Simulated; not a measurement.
# Al3Ni: what a guessed cell relaxes into

The task: take a trial cell of Al3Ni to zero force and stress.

Computed with an electronic-structure code (DFT PBE, scalar-relativistic, plane waves, PAW, unless a step's input says otherwise).

1 further run of the same task is left out (it didn't finish).

**1. The starting structure**

The structure is tetragonal, space group I4/mmm (No. 139). Conventional cell: a = 3.846 Å, b = 3.846 Å, c = 7.693 Å, α = 90.00°, β = 90.00°, γ = 90.00°. Around Al (site symmetry -4m2) lie 8 Al at 2.72 Å and 4 Ni at 2.72 Å. Al (site symmetry 4/mmm) is surrounded by 8 Al at 2.72 Å and 4 Ni at 2.72 Å. Around Ni (site symmetry 4/mmm) lie 12 Al at 2.72 Å.

Structure file:

```
CELL_PARAMETERS angstrom
-1.92323 1.92323 3.84645
1.92323 -1.92323 3.84645
1.92323 1.92323 -3.84645
ATOMIC_POSITIONS crystal
Al 0.25000 0.75000 0.50000
Al 0.00000 0.00000 0.00000
Al 0.75000 0.25000 0.50000
Ni 0.50000 0.50000 0.00000
```

The start is an ordering of an alloy on its end members' structure types: elements ordered on the sites of the Pd type, Ni/Al on Pd (I4/mmm, No. 139).

**2. The guess as it stands, on a coarse mesh**

Input file input.yaml:

```yaml
crystal:
  lattice:
    - [-1.92322698, 1.92322698, 3.84645396]
    - [1.92322698, -1.92322698, 3.84645396]
    - [1.92322698, 1.92322698, -3.84645396]
  atoms:
    - { symbol: Al, position: [0.25, 0.75, 0.5] }
    - { symbol: Al, position: [0.0, 0.0, 0.0] }
    - { symbol: Al, position: [0.75, 0.25, 0.5] }
    - { symbol: Ni, position: [0.5, 0.5, 0.0], spin: 2.0 }
basis:
  ecutwfc: 420
kpoints:
  mp_grid: { grid: [6, 6, 6] }
hamiltonian:
  xc: pbe
scf:
  occupations: { method: gaussian, width: 0.1 }
  lower_state_search: "off"
output:
  forces: true
  stress: true
  eigenvalues: true
  populations: true
magnetization:
  spin_polarized: true
```

Run with:

```bash
$ dft run input.yaml --threads 1 --pin off --max-ram 2560MiB --backend cpu --events-out ev --progress --plain --runs-dir out
```

The log of the run, cut to the lines that bear on the results:

```text
[...]
SCF converged after 14 iterations
Magnetization: -0.0000 μB (13.5000 up, 13.5000 down)
Absolute magnetization: 0.0000 μB (∫|ρ↑−ρ↓|, with the PAW one-centre terms)
Spin contamination: 0.0000 ħ² per cell (⟨S²⟩ above its minimum at these occupations)
Per-site moments (μB) at R_I (Å): [(8.791813765124172e-8, 1.1219396424381127), (-1.618418991019098e-7, 1.1219396424381127), (8.791813766875135e-8, 1.1219396424381127), (-4.5478118760112887e-7, 1.1219396424381127)]
Free energy (F): -7453.097990 eV
[...]
E sigma→0 (E₀):  -7453.093917 eV
Entropy (-TS):   -0.008147 eV (-2.037 meV/atom)
Fermi energy:    10.592255 eV
[...]
--- Forces (eV/Å), atoms counted from 1 ---
  atom   1  Al     0.00000000    -0.00000000     0.00000000
  atom   2  Al    -0.00000000     0.00000000     0.00000000
  atom   3  Al     0.00000000     0.00000000     0.00000000
  atom   4  Ni    -0.00000000    -0.00000000     0.00000000
[...]
--- Stress (GPa, compression-positive) ---
        0.168638       0.000000       0.000000
        0.000000       0.168638       0.000000
        0.000000       0.000000       0.460588
  P = ⅓ Tr σ = 0.2660 GPa (2.660 kbar)
--- Band table (eV; the first three rows and the last of 60) ---
  k-point 0 ↑: bands = ["-92.7350", "-53.1801", "-53.1197", "-53.1197", "-0.7428", "7.4948", "7.6655", "7.6870", "7.6870", "8.1516", "8.5249", "11.0909", "11.0909", "11.6101", "11.6101", "11.6235", "11.7486", "12.8920", "13.7715"]
[...]
--- Löwdin populations: 4 sites ---
  site symbol       q [e]    m [muB]
     0     Al      3.0717     0.0000
     1     Al      3.1478    -0.0000
     2     Al      3.0717     0.0000
     3     Ni     17.4738    -0.0000
  spilling = 0.008706 (of n_electrons = 27.000000)
```

Run time: 16 s. Hardware: 1 thread of Intel Xeon at 2.50GHz (Skylake/Cascade Lake), shared host; peak memory 0.38 GiB.

By site:

| atom | Löwdin electrons |
| --- | --- |
| Al1 | 3.07 |
| Al2 | 3.15 |
| Al3 | 3.07 |
| Ni4 | 17.47 |

The Löwdin counts miss 0.23 of the 27 electrons, which the atomic orbitals do not span, so they are no charges.

The probe gives pressure 0.3 GPa, largest force 0.00 eV/Å, gap on this mesh none (metal). The coarse relaxation is skipped.

**3. Relaxation on the finer mesh**

Input file input.yaml:

```yaml
crystal:
  lattice:
    - [-1.92322698, 1.92322698, 3.84645396]
    - [1.92322698, -1.92322698, 3.84645396]
    - [1.92322698, 1.92322698, -3.84645396]
  atoms:
    - { symbol: Al, position: [0.25, 0.75, 0.5] }
    - { symbol: Al, position: [0.0, 0.0, 0.0] }
    - { symbol: Al, position: [0.75, 0.25, 0.5] }
    - { symbol: Ni, position: [0.5, 0.5, 0.0] }
basis:
  ecutwfc: 420
kpoints:
  mp_grid: { grid: [16, 16, 16] }
hamiltonian:
  xc: pbe
scf:
  occupations: { method: gaussian, width: 0.1 }
output:
  forces: true
  stress: true
  eigenvalues: true
  write_density: true
  write_potential: true
  elf: true
  volumetric_format: npy
relax:
  adjacent_minimum: "off"
  f_tol: 0.01
  max_steps: 80
  cell: { stress_tol: 0.05 }
```

Run with:

```bash
$ dft run input.yaml --threads 1 --pin off --max-ram 2560MiB --backend cpu --events-out ev --progress --plain --runs-dir out
```

The log of the run:

```text
Warning: RAYON_NUM_THREADS=1 ignored (pool sized by the plan → 1); use --threads N
Engine: dft, x86_64-unknown-linux-gnu
Pseudopotentials: kind: paw
Pseudopotential: Al, paw, valence charge 3, recommended cutoff 420 eV (normal), Al.paw
Pseudopotential: Ni, paw, valence charge 18, recommended cutoff 420 eV (normal), Ni.paw
Functional definition: PBE
  parameter kappa = 0.804
  parameter beta = 0.06672455060314922
  exchange = pbe_x(kappa = kappa, mu = beta*pi^2/3)
  correlation = pbe_c(beta = beta)
Crystal: 4 atoms, lattice volume = 56.909 Å³
Basis set: ecut = 420 eV, 1129 PW (Γ), exchange–correlation on 64×64×64 points (8 copies of the dense FFT grid, shifted against one another)
Bands: 18, of which v1, the nominal top of the filled ones, is band 14 counted from 1 (13 counted from 0)
Symmetry: 16 space group operations
Space group: I4/mmm (ITA 139), of the structure as read, at distance tolerance 3.8e-5 Å
k-points: 349 of 4096
Non-local potential: Al, projectors of the file, l = 0: 2, l = 1: 2, l = 2: 1
Non-local potential: Ni, projectors of the file, l = 0: 3, l = 1: 2, l = 2: 3, l = 3: 1
PAW form: soft (Blöchl's): semilocal exchange-correlation on the pseudo side does not see the compensation charge
PAW one-centre angular grid: Al, 110 points (default); XC on 64 Gauss nodes
PAW one-centre angular grid: Ni, 590 points (default); XC on 64 Gauss nodes
Initial density: superposition of atomic densities (neutral atoms: chi_scale 0, normalization atom), corrected by the library's trained network
Initial wavefunctions: pseudopotential atomic-orbital guess
Functional: x = pbe(κ = 0.804, μ = 0.2195149727645171), c = pbe(β = 0.06672455060314922)
SCF iter   1: F=—  HF=-7453.086979 eV  |F-HF|=—  |Δ(HF+E_count)|=         —  Δρ=3.39e-3  dr2=5.66e-3  ethr=1.77e-3  ⟨swp⟩=6.2  Hψ=34157  notcnv=0
preconditioner: auto → Kerker (q_TF=auto, 2.409 Å⁻¹)  [metal: Δε(μ)=0.005 eV  Ē_g=6.385 eV  σ=0.100 eV  W_gap=0.03  n_scr=14 (ndim 8)  ℏωp=21.5 eV  f_vac=0.000  D(μ)=2.19/eV (n_scr^D=14)]
SCF iter   2: F=—  HF=-7453.086606 eV  |F-HF|=—  |Δ(HF+E_count)|=   3.74e-4  Δρ=1.01e-3  dr2=7.35e-4  ethr=2.10e-5  ⟨swp⟩=1.6  Hψ=9367  notcnv=0
SCF iter   3: F=—  HF=-7453.086487 eV  |F-HF|=—  |Δ(HF+E_count)|=   1.18e-4  Δρ=5.65e-4  dr2=2.44e-4  ethr=2.72e-6  ⟨swp⟩=2.2  Hψ=9777  notcnv=0
SCF iter   4: F=—  HF=-7453.086436 eV  |F-HF|=—  |Δ(HF+E_count)|=   5.13e-5  Δρ=8.29e-5  dr2=6.04e-6  ethr=9.03e-7  ⟨swp⟩=2.4  Hψ=9079  notcnv=0
SCF iter   5: F=—  HF=-7453.086419 eV  |F-HF|=—  |Δ(HF+E_count)|=   1.65e-5  Δρ=2.89e-5  dr2=3.09e-7  ethr=2.24e-8  ⟨swp⟩=2.0  Hψ=9248  notcnv=0
SCF iter   6: F=-7453.086419 eV  HF=-7453.086419 eV  |F-HF|=1.82e-8  |Δ(HF+E_count)|=   3.41e-8  Δρ=6.92e-6  dr2=1.85e-8  ethr=3.70e-10  ⟨swp⟩=9.8  Hψ=46463  notcnv=0
SCF 1 converged in 6 iterations: F = -7453.086419 eV  dr2 = 1.85e-8
relax step   1: F+E_penalty+E_count = -7453.08641913 eV  Δ(F+E_penalty+E_count) = +0.000e0 eV  max|allowed force component| = 5.204e-18 eV/Å  Δτ_max = 0.0000 Å  P = +0.156 GPa  Ω = 56.909 Å³  (6 SCF iters, dr2 threshold 1.00e-7 eV, accepted)
Crystal: 4 atoms, lattice volume = 56.980 Å³
Basis set: ecut = 420 eV, 1113 PW (Γ), exchange–correlation on 64×64×64 points (8 copies of the dense FFT grid, shifted against one another)
Initial density: handed on by an earlier stage of this run
Initial wavefunctions: those handed on with the density
iter 1 solved again at ethr=2.30e-7 eV; its pass at ethr=3.10e-3 eV (dr2=6.22e-5 eV) is discarded
SCF iter   1: F=—  HF=-7453.087412 eV  |F-HF|=—  |Δ(HF+E_count)|=         —  Δρ=3.57e-4  dr2=6.04e-5  ethr=2.30e-7  ⟨swp⟩=2.4  Hψ=36745  notcnv=0
preconditioner: auto → Kerker (q_TF=auto, 2.409 Å⁻¹)  [metal: Δε(μ)=0.007 eV  Ē_g=6.366 eV  σ=0.100 eV  W_gap=0.04  n_scr=14 (ndim 8)  ℏωp=21.4 eV  f_vac=0.000  D(μ)=2.19/eV (n_scr^D=14)]
SCF iter   2: F=—  HF=-7453.087386 eV  |F-HF|=—  |Δ(HF+E_count)|=   2.58e-5  Δρ=1.95e-4  dr2=2.50e-5  ethr=2.24e-7  ⟨swp⟩=1.0  Hψ=6282  notcnv=0
SCF iter   3: F=—  HF=-7453.087379 eV  |F-HF|=—  |Δ(HF+E_count)|=   6.86e-6  Δρ=6.07e-5  dr2=2.14e-6  ethr=9.27e-8  ⟨swp⟩=2.2  Hψ=8693  notcnv=0
iter 4 did not close the SCF: its close was put off for the readings that it lacked (scf_convergence_deferred on its scf_iter line)
SCF iter   4: F=-7453.087378 eV  HF=-7453.087379 eV  |F-HF|=2.36e-7  |Δ(HF+E_count)|=   6.88e-7  Δρ=2.12e-5  dr2=2.78e-7  ethr=7.91e-9  ⟨swp⟩=2.1  Hψ=9317  notcnv=0
iter 5 did not close the SCF: its close was put off for the readings that it lacked (scf_convergence_deferred on its scf_iter line)
SCF iter   5: F=-7453.087379 eV  HF=-7453.087379 eV  |F-HF|=1.53e-8  |Δ(HF+E_count)|=   5.53e-8  Δρ=5.89e-6  dr2=1.17e-8  ethr=1.03e-9  ⟨swp⟩=2.1  Hψ=8591  notcnv=0
SCF iter   6: F=-7453.087379 eV  HF=-7453.087379 eV  |F-HF|=1.25e-10  |Δ(HF+E_count)|=   1.49e-9  Δρ=8.37e-7  dr2=3.30e-10  ethr=4.32e-11  ⟨swp⟩=5.1  Hψ=33969  notcnv=0
SCF 2 converged in 6 iterations: F = -7453.087379 eV  dr2 = 3.30e-10
relax step   2: F+E_penalty+E_count = -7453.08737865 eV  Δ(F+E_penalty+E_count) = -9.595e-4 eV  max|allowed force component| = 1.995e-17 eV/Å  Δτ_max = 0.0000 Å  P = +0.018 GPa  Ω = 56.980 Å³  energy of the carried Pulay correction = -3.102e-5 eV  (6 SCF iters, dr2 threshold 4.00e-7 eV, accepted)
Crystal: 4 atoms, lattice volume = 56.988 Å³
iter 1 solved again at ethr=1.17e-8 eV; its pass at ethr=3.10e-3 eV (dr2=3.15e-6 eV) is discarded
SCF iter   1: F=—  HF=-7453.087427 eV  |F-HF|=—  |Δ(HF+E_count)|=         —  Δρ=7.86e-5  dr2=3.11e-6  ethr=1.17e-8  ⟨swp⟩=2.4  Hψ=36092  notcnv=0
preconditioner: auto → Kerker (q_TF=auto, 2.409 Å⁻¹)  [metal: Δε(μ)=0.007 eV  Ē_g=6.365 eV  σ=0.100 eV  W_gap=0.04  n_scr=14 (ndim 8)  ℏωp=21.4 eV  f_vac=0.000  D(μ)=2.19/eV (n_scr^D=14)]
SCF iter   2: F=—  HF=-7453.087411 eV  |F-HF|=—  |Δ(HF+E_count)|=   1.57e-5  Δρ=4.52e-5  dr2=1.33e-6  ethr=1.15e-8  ⟨swp⟩=1.0  Hψ=6282  notcnv=0
SCF iter   3: F=—  HF=-7453.087411 eV  |F-HF|=—  |Δ(HF+E_count)|=   3.68e-7  Δρ=9.19e-6  dr2=5.45e-8  ethr=4.92e-9  ⟨swp⟩=2.2  Hψ=8510  notcnv=0
iter 4 did not close the SCF: its close was put off for the readings that it lacked (scf_convergence_deferred on its scf_iter line)
SCF iter   4: F=-7453.087411 eV  HF=-7453.087411 eV  |F-HF|=1.42e-8  |Δ(HF+E_count)|=   1.88e-8  Δρ=5.40e-6  dr2=1.51e-8  ethr=2.02e-10  ⟨swp⟩=2.1  Hψ=9291  notcnv=0
iter 5 did not close the SCF: its close was put off for the readings that it lacked (scf_convergence_deferred on its scf_iter line)
SCF iter   5: F=-7453.087411 eV  HF=-7453.087411 eV  |F-HF|=4.37e-10  |Δ(HF+E_count)|=   2.44e-9  Δρ=1.08e-6  dr2=3.87e-10  ethr=5.59e-11  ⟨swp⟩=1.8  Hψ=8336  notcnv=0
SCF iter   6: F=-7453.087411 eV  HF=-7453.087411 eV  |F-HF|=1.09e-11  |Δ(HF+E_count)|=  3.73e-11  Δρ=2.06e-7  dr2=2.05e-11  ethr=1.43e-12  ⟨swp⟩=4.4  Hψ=30328  notcnv=0
SCF 3 converged in 6 iterations: F = -7453.087411 eV  dr2 = 2.05e-11
relax step   3: F+E_penalty+E_count = -7453.08741082 eV  Δ(F+E_penalty+E_count) = -3.216e-5 eV  max|allowed force component| = 9.541e-18 eV/Å  Δτ_max = 0.0000 Å  P = +0.005 GPa  Ω = 56.988 Å³  energy of the carried Pulay correction = -3.434e-5 eV  (6 SCF iters, accepted)
Initial wavefunctions: pseudopotential atomic-orbital guess (no wavefunctions were taken with the density)
iter 1 solved again at ethr=6.98e-7 eV; its pass at ethr=3.10e-3 eV (dr2=1.89e-4 eV) is discarded
SCF iter   1: F=—  HF=-7453.087465 eV  |F-HF|=—  |Δ(HF+E_count)|=         —  Δρ=6.45e-6  dr2=3.28e-9  ethr=6.98e-7  ⟨swp⟩=2.0  Hψ=47830  notcnv=0
eigensolver tolerance schedule: the retry pair's looser diagonalisation over-reported the residual by 57408.00 of it (diagonalisation noise at an unbounded share of the residual, at the tolerance the schedule requests for it); recorded, not acted on — ethr = c·dr2/N_el stays at c = 1.0e-1
preconditioner: auto → Kerker (q_TF=auto, 2.409 Å⁻¹)  [metal: Δε(μ)=0.006 eV  Ē_g=6.365 eV  σ=0.100 eV  W_gap=0.04  n_scr=14 (ndim 8)  ℏωp=21.4 eV  f_vac=0.000  D(μ)=2.19/eV (n_scr^D=14)]
SCF iter   2: F=—  HF=-7453.087452 eV  |F-HF|=—  |Δ(HF+E_count)|=   1.36e-5  Δρ=3.60e-6  dr2=1.33e-9  ethr=1.22e-11  ⟨swp⟩=3.0  Hψ=14027  notcnv=0
SCF iter   3: F=—  HF=-7453.087452 eV  |F-HF|=—  |Δ(HF+E_count)|=   5.94e-9  Δρ=1.12e-6  dr2=1.20e-10  ethr=4.92e-12  ⟨swp⟩=2.1  Hψ=9650  notcnv=0
iter 4 did not close the SCF: its close was put off for the readings that it lacked (scf_convergence_deferred on its scf_iter line)
SCF iter   4: F=-7453.087452 eV  HF=-7453.087452 eV  |F-HF|=1.82e-12  |Δ(HF+E_count)|=  6.60e-10  Δρ=8.21e-8  dr2=2.83e-12  ethr=1.00e-12  ⟨swp⟩=2.4  Hψ=9684  notcnv=0
iter 5 did not close the SCF: its close was put off for the readings that it lacked (scf_convergence_deferred on its scf_iter line)
SCF iter   5: F=-7453.087452 eV  HF=-7453.087452 eV  |F-HF|=9.09e-13  |Δ(HF+E_count)|=  9.09e-13  Δρ=2.96e-8  dr2=3.38e-13  ethr=1.00e-12  ⟨swp⟩=1.0  Hψ=6282  notcnv=0
iter 6 did not close the SCF: its close was put off for the readings that it lacked (scf_convergence_deferred on its scf_iter line)
SCF iter   6: F=-7453.087452 eV  HF=-7453.087452 eV  |F-HF|=0.00e0  |Δ(HF+E_count)|=    0.00e0  Δρ=1.95e-8  dr2=1.95e-13  ethr=1.00e-12  ⟨swp⟩=1.0  Hψ=6282  notcnv=0
iter 7 did not close the SCF: its close was put off for the readings that it lacked (scf_convergence_deferred on its scf_iter line)
SCF iter   7: F=-7453.087452 eV  HF=-7453.087452 eV  |F-HF|=9.09e-13  |Δ(HF+E_count)|=  1.82e-12  Δρ=5.66e-9  dr2=2.46e-14  ethr=1.00e-12  ⟨swp⟩=1.0  Hψ=6282  notcnv=0
SCF iter   8: F=-7453.087452 eV  HF=-7453.087452 eV  |F-HF|=1.82e-12  |Δ(HF+E_count)|=  9.09e-13  Δρ=2.45e-9  dr2=4.05e-15  ethr=1.00e-12  ⟨swp⟩=2.2  Hψ=18706  notcnv=0
SCF 4 converged in 8 iterations: F = -7453.087452 eV  dr2 = 4.05e-15
relax step   4: F+E_penalty+E_count = -7453.08745171 eV  Δ(F+E_penalty+E_count) = -4.090e-5 eV  max|allowed force component| = 1.821e-17 eV/Å  Δτ_max = 0.0000 Å  P = +0.005 GPa  Ω = 56.988 Å³  stress off target by 7.01e-3 GPa  SCF on the basis re-selected at this cell (its energy is not comparable with the rows above)  (8 SCF iters)
basis re-selected at this cell: Δ(F+E_penalty+E_count) = -4.090e-5 eV, ΔP = +0.001 GPa vs the last step (what re-selecting the basis moved, of the pressure what is left beyond the Pulay correction that the steps carried, after the strain that the cell walked since its last selection, with what the two solves' SCF thresholds leave and, on support functions, any second-order correction that the steps lacked; it is no measure of the basis error at this ecutwfc). This SCF's stress stands 7.01e-3 GPa from its target on what of the cell is left free (relax.cell.stress_tol is 5.00e-2 GPa) and its largest allowed force component is 1.82e-17 eV/Å (relax.f_tol is 1.00e-2 eV/Å): within both
SCF converged after 8 iterations
Free energy (F): -7453.087452 eV
Harris-Foulkes:  -7453.087452 eV  (|F-HF|=1.82e-12)
Internal energy: -7453.076506 eV  (E = F + TS)
E sigma→0 (E₀):  -7453.081979 eV
Entropy (-TS):   -0.010946 eV (-2.736 meV/atom)
Fermi energy:    10.551299 eV
--- Per-component energies (eV) ---
  E_band       = -371.230031
  E_kinetic    = 355.035733
  E_local      = -5244.396374  (includes V_loc(G=0)·N_el)
  E_nonlocal   = 669.310091
  E_hartree    = 2294.690715
  E_xc         = -205.025048
  E_vxc        = -197.555990  (∫ρ·V_xc dr)
  E_paw        = -3035.520275  (= ΣΔE_a)
  E_vpaw       = -543.005430  (= ΣTr[D̂ρ^β])
  E_aug_tail   = 0.000513  (compensation charges beyond the density's cutoff)
  E_ewald      = -2287.171861
  E_smearing   = -0.010946  (= −TS)
  E_closure    = 0.000000  (closes the sum)
  Σ components = -7453.087452   (vs F -7453.087452, Δ=0.00e0)
--- Forces (eV/Å), atoms counted from 1 ---
  atom   1  Al     0.00000000     0.00000000     0.00000000
  atom   2  Al    -0.00000000     0.00000000    -0.00000000
  atom   3  Al    -0.00000000     0.00000000     0.00000000
  atom   4  Ni     0.00000000     0.00000000     0.00000000
  max |Σ_I F_I| component: 2.43e-17 eV/Å
--- Stress (GPa, compression-positive) ---
        0.004703       0.000000       0.000000
        0.000000       0.004703       0.000000
       -0.000000      -0.000000       0.007006
  P = ⅓ Tr σ = 0.0055 GPa (0.055 kbar)
--- Band table (eV; the first three rows and the last of 349) ---
  k-point 0: bands = ["-92.7411", "-53.1693", "-53.1353", "-53.1353", "-0.7512", "7.4523", "7.6546", "7.6956", "7.6956", "8.0549", "8.5062", "11.0999", "11.0999", "11.5945", "11.5945", "11.6223", "11.6462", "12.9007"]
  k-point 1: bands = ["-92.7411", "-53.1693", "-53.1353", "-53.1353", "-0.6723", "7.4817", "7.4900", "7.5935", "7.6195", "8.3130", "8.4451", "10.6369", "10.8419", "10.8580", "11.2591", "11.6754", "12.7493", "13.4658"]
  k-point 2: bands = ["-92.7411", "-53.1693", "-53.1353", "-53.1353", "-0.4361", "7.1807", "7.3115", "7.5183", "7.5951", "8.2366", "8.7315", "9.8595", "10.3688", "10.3742", "10.8190", "11.7609", "14.0479", "14.5691"]
  k-point 348: bands = ["-92.7411", "-53.1694", "-53.1353", "-53.1353", "1.3665", "2.0513", "7.2352", "8.1860", "8.3055", "8.3055", "8.4490", "8.4490", "8.5674", "11.0239", "12.1228", "17.3389", "17.4286", "17.4286"]
--- Relaxed structure (3 steps of the walk, 3 accepted, 1 SCFs on fresh bases) ---
  F+E_penalty+E_count = -7453.08745171 eV   max|allowed force component| = 1.821e-17 eV/Å   (the final SCF, on the basis selected at the relaxed cell)
  cell:  # Å, volume = 56.9877 Å³
    - [-1.9187817156793525, 1.9187817156793525, 3.869636665440342]
    - [1.9187817156793525, -1.9187817156793525, 3.869636665440342]
    - [1.9187817156793525, 1.9187817156793525, -3.869636665440342]
  atoms:
    - { symbol: Al, position: [0.25, 0.75, 0.5] }
    - { symbol: Al, position: [-1.2395375071720899e-70, -5.085261958441033e-36, -5.085261958441033e-36] }
    - { symbol: Al, position: [0.75, 0.25, 0.5] }
    - { symbol: Ni, position: [0.5, 0.5, 5.209766112375877e-35] }
```

Wall time 3.2 min (1 thread of Intel Xeon at 2.50GHz (Skylake/Cascade Lake), shared host); peak memory 0.62 GiB.

The steps of the relaxation:

| step | E - E(step 1) (eV/cell) | largest force component (eV/Å) | pressure (GPa) | volume (Å³) |
| --- | --- | --- | --- | --- |
| 1 | 0.0000 | 0.0000 | 0.16 | 56.91 |
| 2 | -0.0010 | 0.0000 | 0.02 | 56.98 |
| 3 | -0.0010 | 0.0000 | 0.00 | 56.99 |
| 4 | -0.0010 | 0.0000 | 0.01 | 56.99 |

Step 1 is the start. Step 4 repeats the geometry before it on a plane-wave basis chosen anew for that cell, so its energy need not be comparable with the rows above.

Lengths and angles in the start's conventional setting:

|  | before | after | change |
| --- | --- | --- | --- |
| a (Å) | 3.846 | 3.838 | -0.2 % |
| b (Å) | 3.846 | 3.838 | -0.2 % |
| c (Å) | 7.693 | 7.739 | +0.6 % |
| volume (Å³/atom) | 14.23 | 14.25 | +0.1 % |
| shortest distance (Å) | 2.720 | 2.714 | -0.2 % |
| space group (0.01 Å) | I4/mmm | I4/mmm | same |

The run keeps the 16 symmetry operations of the start, so it could not have lowered the symmetry.

The maps below are laid out on this run's own conventional cell (a, b, c = 3.838, 3.838, 7.739 Å).

Density in a lattice plane of the grid's cell (edges 3.84 and 7.74 Å, at 0.000 of the third edge), which holds Al and Ni.

Values in e/Å³, 12 rows by 6 columns:
```
 0.15  0.22  0.20  0.17  0.20  0.22
 0.19  0.21  0.22  0.14  0.22  0.21
 0.14  0.18  0.14  0.06  0.14  0.18
 0.21  0.21  0.22  0.14  0.22  0.21
 3.48  0.64  0.21  0.17  0.21  0.64
60.72  3.61  0.21  0.13  0.21  3.61
 3.48  0.64  0.21  0.17  0.21  0.64
 0.21  0.21  0.22  0.14  0.22  0.21
 0.14  0.18  0.14  0.06  0.14  0.18
 0.19  0.21  0.22  0.14  0.22  0.21
 0.15  0.22  0.20  0.17  0.20  0.22
 0.06  0.14  0.17  0.13  0.17  0.14
```
Columns run along the first of these edges and rows up along the second, over one cell in 6 and 12 even steps from the bottom left corner. Atoms in the plane (fractional): Al at (0.50, 0.25), Al at (0.00, 0.00), Al at (0.50, 0.75), Ni at (0.00, 0.50).

ELF in the same plane.

Values, 12 rows by 6 columns:
```
0.16 0.53 0.52 0.38 0.52 0.53
0.43 0.55 0.52 0.13 0.52 0.55
0.25 0.41 0.13 0.19 0.13 0.41
0.23 0.39 0.51 0.13 0.51 0.39
0.29 0.19 0.38 0.38 0.38 0.19
0.73 0.30 0.22 0.21 0.22 0.30
0.29 0.19 0.38 0.38 0.38 0.19
0.23 0.39 0.51 0.13 0.51 0.39
0.25 0.41 0.13 0.19 0.13 0.41
0.43 0.55 0.52 0.13 0.52 0.55
0.16 0.53 0.52 0.38 0.52 0.53
0.21 0.13 0.39 0.21 0.39 0.13
```
Columns run along the first of these edges and rows up along the second, over one cell in 6 and 12 even steps from the bottom left corner. Atoms in the plane (fractional): Al at (0.50, 0.25), Al at (0.00, 0.00), Al at (0.50, 0.75), Ni at (0.00, 0.50).

Both are smooth fields of the valence electrons: close to the nuclei they are not physical.

Maxima of ELF outside the ion cores: 0.66 beside Al, off the lines to its neighbours, 1.1 Å from Al.

**4. Results**

| quantity | value |
| --- | --- |
| symmetry at the end (tolerance 0.05 Å) | space group I4/mmm (No. 139) |
| conventional cell | a = 3.838 Å, b = 3.838 Å, c = 7.739 Å, α = 90.00°, β = 90.00°, γ = 90.00° |
| volume | 14.25 Å³/atom |
| energy over the elements | -0.21 eV/atom |
| gap on the mesh | none (metal) |

**Reading.** The space group I4/mmm (No. 139) is kept, at nearly the size of the first guess. It lies below the elements, which doesn't yet make it stable: competing phases were not computed in this session. No finished test with a distortion of lower symmetry is shown, so the end may be a saddle point. A spin-polarised run here lost its starting moments, which speaks against magnetism, though one start doesn't rule it out. Other magnetic orders were not searched.
